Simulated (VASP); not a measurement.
# TiO₂, surface energy: which settings are enough?

TiO₂, slab, 18 atoms in the cell. R2SCAN; PAW potentials Ti_sv, O (PBE set). VASP 6.6.1.

Wanted: surface energy, atoms not relaxed within 0.02 J/m²; face levels within 0.04 eV.

Crystal: TiO2, P4_2/mnm; Face: (1 1 0); Atomic planes: 9; Starting cell: bulk cell relaxed first with the same functional.

Face levels: vacuum level at each face, counted from the middle of the gap.

The series start from vacuum (Å): 12; k spacing (1/Å): 0.35; Cutoff ENCUT (eV): 525; LREAL: .FALSE.; ALGO: Normal; atomic planes: 9. Each series keeps the choices made before it, and each single choice may use up half of a tolerance. Times cover all steps of a run.

## Vacuum (Å)

| Vacuum (Å) | Surface energy, atoms not relaxed (J/m²) | Face levels, largest deviation (eV) |
|---|---|---|
| 7 | 1.694 | 0.006 |
| 9 | 1.692 | 0.001 |
| 12 (reference) | 1.690 | 0.000 |
| 20 | no result | no result |

Chosen: 7, the loosest value from which every tighter one stays within half of the tolerance (runs without a result left aside).

## k spacing (1/Å)

| k spacing (1/Å) | Surface energy, atoms not relaxed (J/m²) | Face levels, largest deviation (eV) | Time (s) |
|---|---|---|---|
| 0.6 | 1.692 | 0.043 | 281 |
| 0.45 | 1.694 | 0.006 | 342 |
| 0.35 | 1.694 | 0.006 | 364 |
| 0.2 (reference) | 1.695 | 0.000 | 782 |

Chosen: 0.45, the loosest value from which every tighter one stays within half of the tolerance.

## All choices together

| Input | Surface energy, atoms not relaxed (J/m²) | Face levels, largest deviation (eV) | Time (s) |
|---|---|---|---|
| program defaults, 7 A of vacuum, k spacing 0.5 1/A (naive) | 1.703 | 0.024 | 64 |
| chosen settings | 1.694 | 0.001 | 342 |
| reference settings throughout | 1.691 | 0.000 | 1840 |

The chosen settings stay within the tolerance of the reference run, but the reference itself isn't shown to be converged in: Cutoff ENCUT (eV), atomic planes.

Values of the reference run: Face levels: 6.632, 6.632 eV.

## The input

INCAR.step1:
```
PREC = Accurate
ENCUT = 525
EDIFF = 1E-6
ISMEAR = 0
SIGMA = 0.05
LREAL = F
LASPH = T
ALGO = Normal
NELM = 120
LWAVE = F
LCHARG = F
METAGGA = R2SCAN
LMIXTAU = T
KPAR = 4
```

INCAR.step2, as INCAR.step1 but for:
```
- EDIFF = 1E-6
+ EDIFF = 1E-7
+ LVHAR = T
+ LVACPOTAV = T
+ LDIPOL = T
+ IDIPOL = 3
+ DIPOL = 0.5 0.5 0.5
+ AMIN = 0.01
```

KPOINTS.step1:
```
Automatic mesh
0
Gamma
  5 3 17
  0 0 0
```

KPOINTS.step2:
```
Automatic mesh
0
Gamma
  5 3 1
  0 0 0
```

POSCAR.step1:
```
TiO2
1.0
    2.9604413358      0.0000000000      0.0000000000
    0.0000000000      6.5055736852      0.0000000000
    0.0000000000      3.2527868426      3.2527868426
Ti O
2 4
Direct
    0.5000000000      0.0000000000      0.0000000000
    0.0000000000      0.5000000000      0.0000000000
    0.5000000000      0.6954729828      0.6090540343
    0.0000000000      0.1954729828      0.0000000000
    0.0000000000      0.8045270172      0.0000000000
    0.5000000000      0.3045270172      0.3909459657
```

POSCAR.step2:
```
TiO2
1.0
    2.9604413358      0.0000000000      0.0000000000
    0.0000000000      6.5055736852      0.0000000000
    0.0000000000      0.0000000000     16.0489014698
Ti O
6 12
Direct
    0.5000000000      0.2500000000      0.2973202809
    0.0000000000      0.7500000000      0.2973202809
    0.5000000000      0.7500000000      0.5000000000
    0.0000000000      0.2500000000      0.5000000000
    0.5000000000      0.2500000000      0.7026797191
    0.0000000000      0.7500000000      0.7026797191
    0.5000000000      0.7500000000      0.2180834624
    0.0000000000      0.4454729828      0.2973202809
    0.0000000000      0.0545270172      0.2973202809
    0.5000000000      0.7500000000      0.3765570994
    0.5000000000      0.2500000000      0.4207631815
    0.0000000000      0.9454729828      0.5000000000
    0.0000000000      0.5545270172      0.5000000000
    0.5000000000      0.2500000000      0.5792368185
    0.5000000000      0.7500000000      0.6234429006
    0.0000000000      0.4454729828      0.7026797191
    0.0000000000      0.0545270172      0.7026797191
    0.5000000000      0.7500000000      0.7819165376
```

Commands (each step's output is kept before the next begins):
```
cat potpaw_PBE.64/Ti_sv/POTCAR potpaw_PBE.64/O/POTCAR > POTCAR
cp INCAR.step1 INCAR
cp KPOINTS.step1 KPOINTS
cp POSCAR.step1 POSCAR
mpirun -np 4 vasp_std > vasp.out
rm WAVECAR CHG
cp INCAR.step2 INCAR
cp KPOINTS.step2 KPOINTS
cp POSCAR.step2 POSCAR
mpirun -np 4 vasp_std > vasp.out
```

The naive input happens to agree within the tolerance here, in 64 s.

Limits: The face is cut as in the bulk; no reconstruction is tried; the atoms keep their starting positions, so the number serves for convergence, not as the relaxed result; band edges are those on the mesh, and even and odd meshes hold different points.

The chosen input took VASP 6.6.1 342 s on 4 cores (Intel Xeon 6975P-C (Granite Rapids)), a shared host.
